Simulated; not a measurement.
## CuO: the effect of target pressure

Crystal: CuO.

```
CELL_PARAMETERS angstrom
3.17953 0.00000 0.00000
-1.58977 2.75356 0.00000
0.00000 0.00000 4.43149
ATOMIC_POSITIONS crystal
Cu 0.00000 0.00000 0.00000
Cu 0.00000 0.00000 0.50000
O 0.33333 0.66667 0.25000
O 0.66667 0.33333 0.75000
```

Measurements of this composition are mostly on another form, of space group No. 15.

Alike in all runs:

| Item | Value |
| --- | --- |
| Program | unnamed code |
| Task | relaxation of cell and atoms |
| Functional | PBEsol |
| Potentials or basis | built-in PAW |
| Cutoff | 420 eV (not typed: the program's choice for these potentials) |
| k mesh | 10 × 10 × 6 |
| Occupations | fermi-dirac, width 0.05 eV |
| Spin | no spin polarisation |

Each run relaxes the cell or the atoms first.

```tsv
target pressure	relaxed volume (Å³/atom)
0 GPa	9.23
2 GPa	9.14
5 GPa	9.01
10 GPa	8.81
20 GPa	8.48
30 GPa	?
```

Task: What does the run with target pressure 30 GPa give?

Result: Relaxed volume 8.21 Å³/atom.

Worked out: In Murnaghan's law V^(-B') rises as a straight line in P. The other rows fit best with B' = 4.5, V0 = 9.23 Å³/atom and B0 = 193 GPa, which gives 8.21 Å³/atom at 30 GPa, against the run's 8.21.

Caveats: the plane-wave basis is chosen anew once the cell has moved, so the energies of steps on either side of that aren't comparable; the run has no spin polarisation; the PAW data sets come from PBE, with cores solved anew for the run's functional, which leaves a small shift of forces and pressure; the volume moved by over 15 % (some runs).

Runs at the PBE level aren't shown here.

Timing: 6 timed runs behind this (PBEsol cell relaxation; inputs of 4 atoms) took 23 to 30 s of wall time each (median 25 s), on 2 threads of Arm Neoverse V1. Launch command: `dft run input.yaml --threads 2 --pin off --max-ram 5632MiB --backend cpu --events-out ev --progress --plain --runs-dir out`. The hosts were shared, and the program was a development build.
